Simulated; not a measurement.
# Mo3Se4 at a changed volume — Mo-97 nuclear quadrupole resonance

Cell: an entry of the Crystallography Open Database (COD), relaxed with PBE at fixed cell and then changed (volume scaled by 1.04, ions relaxed).

```cif
data_Mo3Se4
_symmetry_space_group_name_H-M 'R-3:H'
_symmetry_Int_Tables_number 148
_cell_length_a 9.6706
_cell_length_b 9.6706
_cell_length_c 11.3575
_cell_angle_alpha 90.000
_cell_angle_beta 90.000
_cell_angle_gamma 120.000
loop_
_atom_site_label
_atom_site_type_symbol
_atom_site_symmetry_multiplicity
_atom_site_Wyckoff_symbol
_atom_site_fract_x
_atom_site_fract_y
_atom_site_fract_z
Mo Mo 18 f 0.8318 0.8495 0.3966
Se7 Se 18 f 0.9658 0.6750 0.4174
Se13 Se 6 c 0.0000 0.0000 0.2183
```

One atom of each set is listed; the run and its k-mesh use a cell of 14 atoms with edges of 6.75, 6.75, 6.75 Å.

All values are calculated (DFT, PBE, plane waves and PAW, scalar-relativistic, 420 eV cutoff, Γ-centred 6×6×6 k-points, Fermi–Dirac smearing 0.05 eV), not measured.

Mo-97: I = 5/2, Q = 255.0 mb (year-2017 value). Static lattice, zero field.

Question: At which frequencies do the Mo-97 NQR lines lie?

Answer: For I = 5/2 and η = 0 the lines are 3|C_Q|/20 and twice that; η pulls their ratio below 2. At large η the states mix, and weaker lines appear at sums of the main ones; lines under 5 % of the strongest are left out.

```json
{"site": "Mo", "atoms": "6", "V_zz (10²¹ V/m²)": "3.10", "C_Q (MHz)": "19.1", "η": "0.75", "line frequencies (MHz)": "4.26, 5.28, 9.53"}
```

Question: And for ⁹⁵Mo (I = 5/2, Q = -22.00 mb) on Mo?

Answer: C_Q scales with Q to -1.65 MHz, with lines at 0.367, 0.455, 0.823 MHz.

With no gap above 0.1 eV, as in a metal, the gradients can converge slowly in k. Without spin–orbit coupling (the program notes it for Mo) the gradients can shift by some per cent, and by up to a factor of two, as the program warns.

The relaxation (3 steps) took 74 s of wall time (4.4 min of CPU time) and 2 GiB at its peak, on 4 threads of Intel Xeon Platinum 8259CL CPU @ 2.50GHz (Skylake/Cascade Lake) (x86_64; 16 cores open to the job, memory cap 8.0 GiB, no GPU), a shared host with a load of 0.4 a core.
